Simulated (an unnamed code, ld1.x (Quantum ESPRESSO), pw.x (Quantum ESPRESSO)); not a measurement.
# From atom to crystal: RRKJ potential for Re (Z = 75)

```json
{
  "Element": "rhenium (Re)",
  "Generator": "ld1.x (Quantum ESPRESSO) 7.5",
  "Type": "norm-conserving RRKJ (Kleinman–Bylander form)",
  "Functional": "PBE",
  "Relativity": "scalar-relativistic",
  "Frozen core": "[Xe] 4f14",
  "Valence charge": "7",
  "Reference configuration": "5d5 6s2 6p0",
  "Partial waves": "6p (bound, empty): rc 3.85 bohr; 5d (bound): rc 1.90 bohr; 6s (bound): rc 2.70 bohr",
  "Local potential": "the s channel",
  "Core correction": "none"
}
```

Atomic tests: cutoffs needed: 30 Ry and 35 Ry (the cutoffs (Ry, on a coarse ladder) from which the occupation-weighted sum of valence levels, in a spherical-Bessel basis at the reference potential, stays within 10 and 1 mRy of its value at 400 Ry); ghost test: no extra level below or beside the all-electron valence levels (p, d, s, f tested) (spherical-Bessel basis up to 400 Ry, 20 bohr box); largest excitation error: +47 meV (all-electron minus pseudo) for 5d5 6s0 6p0, out of 7 test configurations.

Crystal test: bcc Re in pw.x 7.5, no spin, 15³ k-points, Fermi–Dirac smearing 0.01 Ry, cutoffs 45/180 Ry. The reference is all-electron LAPW (unnamed code) with the same functional, mesh and smearing; V0 and B0 come from Birch–Murnaghan fits to the pressures at five volumes. Errors are pseudo minus all-electron; Δ is the rms difference of the E(V) curves that follow from these fits, minima aligned, over ±6 % about the mean V0. Mesh and smearing are coarse, so the numbers serve the comparison and aren't converged zero-temperature values; the lattice is a test structure that the element need not adopt.

```tsv
V (Å³/atom)	P all-electron (GPa)	P pseudo (GPa)
14.327	21.30	34.76
14.704	10.39	22.80
15.081	0.89	12.33
15.458	-7.39	3.17
15.835	-14.60	-4.85
```

All-electron: a0 = 3.115 Å (V0 = 15.12 Å³/atom), B0 = 350.4 GPa.

Pseudopotential: mean pressure error (GPa): +11.53; a0 (Å): 3.148; a0 error (%): +1.05; B0 error (%): -3.8; Δ (meV/atom): 36.2. The largest radius (3.85 bohr) exceeds half the bond length (2.55 bohr), so the spheres overlap, which is one possible source of error among others. This is a poor potential for the solid.

**Question.** At the middle volume, how do free energy and pressure move when the wave cutoff is lowered (ecutrho kept at four times it)?

**Answer.**

```
cutoff (Ry)  shift of F (meV/atom)  shift of P (GPa)
         20                +2672.3           -110.75
         27                 +252.2            -18.93
         36                   +4.5             +0.21
```

The run at the middle volume (120 k-points, 7 iterations) took about 8.6 s on one core of a shared host (Neoverse-V1, 32 threads, 247 GiB, load 26).
